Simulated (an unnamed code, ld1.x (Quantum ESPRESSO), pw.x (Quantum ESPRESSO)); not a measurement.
# From atom to crystal: RRKJ potential for zirconium (Zr)

zirconium, norm-conserving RRKJ (Kleinman–Bylander form), made with ld1.x (Quantum ESPRESSO) 7.5 (LDA (PW92), scalar-relativistic). Core [Kr], reference 4d2 5s2 5p0. Waves: 5p (bound, empty): rc 3.55 bohr; 4d (bound): rc 2.45 bohr; 5s (bound): rc 2.85 bohr. Local part: the s channel. Core correction: Bessel-smoothed model core inside 1.10 bohr. rho0 = 0.02.

Crystal test: fcc Zr in pw.x 7.5, no spin, 13³ k-points, Fermi–Dirac smearing 0.01 Ry, cutoffs 50/200 Ry. The reference is all-electron LAPW (unnamed code) with the same functional, mesh and smearing; V0 and B0 come from Birch–Murnaghan fits to the pressures at five volumes. Errors are pseudo minus all-electron; Δ is the rms difference of the E(V) curves that follow from these fits, minima aligned, over ±6 % about the mean V0. Mesh and smearing are coarse, so the numbers serve the comparison and aren't converged zero-temperature values; the lattice is a test structure that the element need not adopt.

All-electron: a0 = 4.424 Å (V0 = 21.64 Å³/atom), B0 = 99.5 GPa.

Question: How far does the potential miss the all-electron equation of state?

Answer: mean pressure error (GPa): +5.99. The pressure does not cross zero within the volumes sampled, so no fit is given. The largest radius (3.55 bohr) exceeds half the bond length (2.95 bohr), so the spheres overlap, which is one possible source of error among others. This is a poor potential for the solid.

| V (Å³/atom) | P all-electron (GPa) | P pseudo (GPa) |
| --- | --- | --- |
| 20.529 | 5.71 | 12.98 |
| 21.069 | 2.78 | 9.34 |
| 21.609 | 0.14 | 6.06 |
| 22.149 | -2.23 | 3.12 |
| 22.689 | -4.36 | 0.47 |

Question: At the middle volume, how do free energy and pressure move when the wave cutoff is lowered (ecutrho kept at four times it)?

Answer:

```json
{"cutoff (Ry)": "22", "shift of F (meV/atom)": "+63.1", "shift of P (GPa)": "-3.46"}
{"cutoff (Ry)": "30", "shift of F (meV/atom)": "+0.7", "shift of P (GPa)": "-0.00"}
{"cutoff (Ry)": "40", "shift of F (meV/atom)": "+0.1", "shift of P (GPa)": "+0.00"}
```

The run at the middle volume (84 k-points, 7 iterations) took about 8.7 s on one core of a shared host (Neoverse-V1, 32 threads, 247 GiB, load 25).
